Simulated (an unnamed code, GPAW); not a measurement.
Si2HF: GLLB-SC, run from Python

These are simulated results from GPAW 26.7.0, not measurements. The cell was built from a prototype and was relaxed with r2SCAN in plane waves (unnamed code). It may be hypothetical. It is a single sheet, repeated along a and b, with vacuum along c. All runs are without spin polarisation.

In-plane lattice: a = 3.893 Å, b = 3.893 Å, γ = 120.0°; thickness between the outer nuclei 3.81 Å. Around Si lie 1 H at 1.49 Å and 3 Si at 2.36 Å; around Si lie 1 F at 1.60 Å and 3 Si at 2.36 Å; around H lie 1 Si at 1.49 Å and 6 H at 3.89 Å; around F lie 1 Si at 1.60 Å.

GLLB-SC is a model potential. Its fundamental gap is the Kohn-Sham gap plus a derivative discontinuity, which the script evaluates at the band edges among the listed k points. Its total energy isn't variational and serves nothing here.

Input script:

```python
import json
from ase import Atoms
from gpaw import GPAW, PW, FermiDirac

atoms = Atoms(['Si', 'Si', 'H', 'F'],
              cell=[[3.893304, 0.0, 0.0], [-1.946652, 3.3717, 0.0], [0.0, 0.0, 31.0516]],
              scaled_positions=[[0.333333, 0.666667, 0.333571], [0.666667, 0.333333, 0.310687], [0.333333, 0.666667, 0.381689], [0.666667, 0.333333, 0.259018]],
              pbc=True)
calc = GPAW(mode=PW(400), xc='GLLBSC', kpts={'size': (6, 6, 1), 'gamma': True},
            occupations=FermiDirac(0.02), maxiter=100, legacy_gpaw=True, txt='gpaw.txt')
atoms.calc = calc
res = {'energy': atoms.get_potential_energy(force_consistent=True)}
res['electrons'] = calc.get_number_of_electrons()
res['k'] = calc.get_ibz_k_points().tolist()
res['levels'] = [calc.get_eigenvalues(kpt=i).tolist() for i in range(len(res['k']))]
points = [[0.0, 0.0, 0.0], [0.5, 0.0, 0.0], [0.333333, 0.333333, 0.0]]
bands = calc.fixed_density(kpts=points, symmetry='off', nbands=round(res['electrons']) // 2 + 6, convergence={'bands': -2}, txt='bands.txt')
res['points'] = [bands.get_eigenvalues(kpt=i).tolist() for i in range(len(points))]
homo, lumo = bands.get_homo_lumo()
potential = calc.hamiltonian.xc.response.calculate_discontinuity_potential(homo, lumo)
res['discontinuity'] = bands.hamiltonian.xc.response.calculate_discontinuity(potential)
json.dump(res, open('results.json', 'w'))
print('free energy (eV):', round(res['energy'], 5))
```

Command: `python run.py`.

The log gpaw.txt, trimmed of paths, versions and times, then the last line on the terminal. An iter line gives the energy in eV and the logarithms of the changes of orbitals (plane waves alone) and density (c: converged):

```
___ ___ ___ _ _ _
 |   |   |_  | | | |

 | | | | | . | | | |

 |__ |  _|___|_____|  26.7.0
 |___|_|

Input parameters:
  kpts: {gamma: True,
         size: (6, 6, 1)}
  maxiter: 100
  mode: {ecut: 400.0,
         name: pw}
  occupations: {fixmagmom: False,
                name: fermi-dirac,
                width: 0.02}
  xc: GLLBSC

System changes: positions, numbers, cell, pbc, initial_charges, initial_magmoms

Initialize ...

species:
  Si:
    name:    Silicon
    Z:       14.0
    valence: 4
    core:    10
    charge:  0.0  # [|e|]
    compensation charges:
      type: gauss
      rc: 0.33  # [Å]
      lmax: 2
    cutoffs:
      filter: 1.86  # [Å]
      core: 2.06  # [Å]
    projectors
    | kind |    occ | energy [eV] | rcut [Å] |

    |------|--------|-------------|----------|

    |   3s |  2.000 |     -12.033 |    1.058 |

    |   3p |  2.000 |      -5.571 |    1.058 |

    |    s |        |      15.179 |    1.058 |

    |    p |        |      21.640 |    1.058 |

    |    d |        |       0.000 |    1.058 |

    Using partial waves for Si as LCAO basis

  H:
    name:    Hydrogen
    Z:       1.0
    valence: 1
    core:    0
    charge:  0.0  # [|e|]
    compensation charges:
      type: gauss
      rc: 0.15  # [Å]
      lmax: 2
    cutoffs:
      filter: 0.85  # [Å]
      core: 0.53  # [Å]
    projectors
    | kind |    occ | energy [eV] | rcut [Å] |

    |------|--------|-------------|----------|

    |   1s |  1.000 |     -10.450 |    0.476 |

    |    s |        |      16.761 |    0.476 |

    |    p |        |       0.000 |    0.476 |

    Using partial waves for H as LCAO basis

  F:
    name:    Fluorine
    Z:       9.0
    valence: 7
    core:    2
    charge:  0.0  # [|e|]
    compensation charges:
      type: gauss
      rc: 0.20  # [Å]
      lmax: 2
    cutoffs:
      filter: 1.14  # [Å]
      core: 0.74  # [Å]
    projectors
    | kind |    occ | energy [eV] | rcut [Å] |

    |------|--------|-------------|----------|

    |   2s |  2.000 |     -36.122 |    0.635 |

    |   2p |  5.000 |     -16.598 |    0.635 |

    |    s |        |      -8.911 |    0.635 |

    |    p |        |      10.613 |    0.635 |

    |    d |        |       0.000 |    0.635 |

    Using partial waves for F as LCAO basis

Reference energy: -18460.142019  # eV

Spin-paired calculation

Convergence criteria:
 Maximum [total energy] change in last 3 cyles: 0.0005 eV / valence electron
 Maximum integral of absolute [dens]ity change: 0.0001 electrons / valence electron
 Maximum integral of absolute [eigenst]ate change: 4e-08 eV^2 / valence electron
 Maximum number of scf [iter]ations: 100
 (Square brackets indicate name in SCF output, whereas a 'c' in
 the SCF output indicates the quantity has converged.)

Symmetries present (total): 1

  ( 1  0  0)
  ( 0  1  0)
  ( 0  0  1)

36 k-points: 6 x 6 x 1 Monkhorst-Pack grid + [1/12,1/12,0.000000]
20 k-points in the irreducible part of the Brillouin zone
       k-points in crystal coordinates                weights
   0:     0.00000000    0.00000000    0.00000000          1/36
   1:     0.00000000    0.16666667    0.00000000          2/36
   2:     0.00000000    0.33333333    0.00000000          2/36
   3:     0.00000000    0.50000000    0.00000000          1/36
   4:     0.16666667   -0.33333333    0.00000000          2/36
   5:     0.16666667   -0.16666667    0.00000000          2/36
   6:     0.16666667    0.00000000    0.00000000          2/36
   7:     0.16666667    0.16666667    0.00000000          2/36
   8:     0.16666667    0.33333333    0.00000000          2/36
   9:     0.16666667    0.50000000    0.00000000          2/36
          ...
  19:     0.50000000    0.50000000    0.00000000          1/36

Wave functions: Plane wave expansion
  Cutoff energy: 400.000 eV
  Number of coefficients (min, max): 7302, 7445
  Pulay-stress correction: 0.000000 eV/Ang^3 (de/decut=0.000000)
  Using FFTW library
  ScaLapack parameters: grid=1x1, blocksize=None
  Wavefunction extrapolation:
    Improved wavefunction reuse through dual PAW basis

Occupation numbers: Fermi-Dirac:
  width: 0.0200  # eV

Eigensolver
   Davidson(niter=2)

Densities:
  Coarse grid: 18*18*144 grid
  Fine grid: 36*36*288 grid
  Total Charge: 0.000000

Density mixing:
  Method: separate
  Backend: msr1
  Linear mixing parameter: 0.05
  old densities: 10
  Width of damping distribution: 1.1
  Damping of long wavelength oscillations: 20

Hamiltonian:
  XC and Coulomb potentials evaluated on a 36*36*288 grid
  Using the GLLBSC Exchange-Correlation functional
  External potential:
    NoExternalPotential

XC parameters: GLLBSC functional being used consists of
  -----------------------------------------------------------------------
  | Weight | Module     | Description                                   |

  -----------------------------------------------------------------------
  |  1.000 | SCREENING  | GGA_X_PBE_SOL with 2 nearest neighbor stencil |

  |  1.000 | RESPONSE   | eps=0.0500 eV                                 |

  |  1.000 | XC         | GGA_C_PBE_SOL with 2 nearest neighbor stencil |

  -----------------------------------------------------------------------

Total number of cores used: 1

Number of atoms: 4
Number of atomic orbitals: 13
Number of bands in calculation: 13
Number of valence electrons: 16
Bands to converge: occupied

... initialized

Initializing position-dependent things.

Density initialized from atomic densities
Creating initial wave functions:
  13 bands from LCAO basis set
Positions:
   0 Si    -0.000002    2.247801   10.357913    ( 0.0000,  0.0000,  0.0000)
   1 Si     1.946654    1.123899    9.647328    ( 0.0000,  0.0000,  0.0000)
   2 H     -0.000002    2.247801   11.852054    ( 0.0000,  0.0000,  0.0000)
   3 F      1.946654    1.123899    8.042923    ( 0.0000,  0.0000,  0.0000)

Unit cell:
           periodic     x           y           z      points  spacing
  1. axis:    yes    3.893304    0.000000    0.000000    18     0.1873
  2. axis:    yes   -1.946652    3.371700    0.000000    18     0.1873
  3. axis:    yes    0.000000    0.000000   31.051600   144     0.2156

  Lengths:   3.893304   3.893304  31.051600
  Angles:   90.000000  90.000000 120.000001

Effective grid spacing dv^(1/3) = 0.2060

iter:   1   -21.228248
iter:   2   -21.151207   -1.02  -0.79
iter:   3   -19.893225   -1.36  -0.80
iter:   4   -18.921543   -1.36  -1.00
iter:   5   -18.926774   -2.80  -1.26
iter:   6   -18.809752   -2.51  -1.35
iter:   7   -18.691544   -3.01  -1.53
iter:   8   -18.677266   -3.02  -1.58
iter:   9   -18.655594   -4.15  -1.95
iter:  10   -18.635732   -3.41  -2.00
iter:  11   -18.634321   -4.46  -2.62
iter:  12   -18.634050c  -4.90  -3.06
iter:  13   -18.634276c  -5.89  -3.66
iter:  14   -18.634208c  -6.54  -3.97
iter:  15   -18.634194c  -7.28  -4.36c
iter:  16   -18.634316c  -7.86c -4.88c

Converged after 16 iterations.

Energy contributions relative to reference atoms: (reference = -18460.142019)

Kinetic:        +33.235132
Potential:      -29.183653
External:        +0.000000
XC:             -22.886189
Entropy (-ST):   -0.000000
Local:           +0.200393
SIC:             +0.000000
--------------------------
Free energy:    -18.634316
Extrapolated:   -18.634316

GLLBSC response reference energy: -5.25571 eV (from HOMO)

Showing only first 2 kpts
 Kpt  Band  Eigenvalues  Occupancy
  0     6     -5.25547    2.00000
  0     7     -5.25538    2.00000
  0     8     -3.28418    0.00000
  0     9     -1.19068    0.00000

  1     6     -6.82224    2.00000
  1     7     -5.71114    2.00000
  1     8     -2.66695    0.00000
  1     9     -1.32179    0.00000

Fermi level: -3.68553

Gap: 1.971 eV
Transition (v -> c):
  (s=0, k=0, n=7, [0.00, 0.00, 0.00]) -> (s=0, k=0, n=8, [0.00, 0.00, 0.00])
No difference between direct/indirect transitions

free energy (eV): -18.63432
```

The gap in the log is over the mesh alone; results.json adds the listed points. GLLB-SC gives a gap of 2.83 eV (1.971 eV Kohn-Sham over the listed points plus 0.860 eV discontinuity). On the same cell, plane-wave PBE (unnamed code, 12×12×1 k points and the special points) gives a gap of 1.64 eV and r2SCAN a gap of 1.90 eV; on shared hosts these took about 14 and 34 core-seconds on the 4-atom cell. Semilocal gaps usually lie below measured ones.
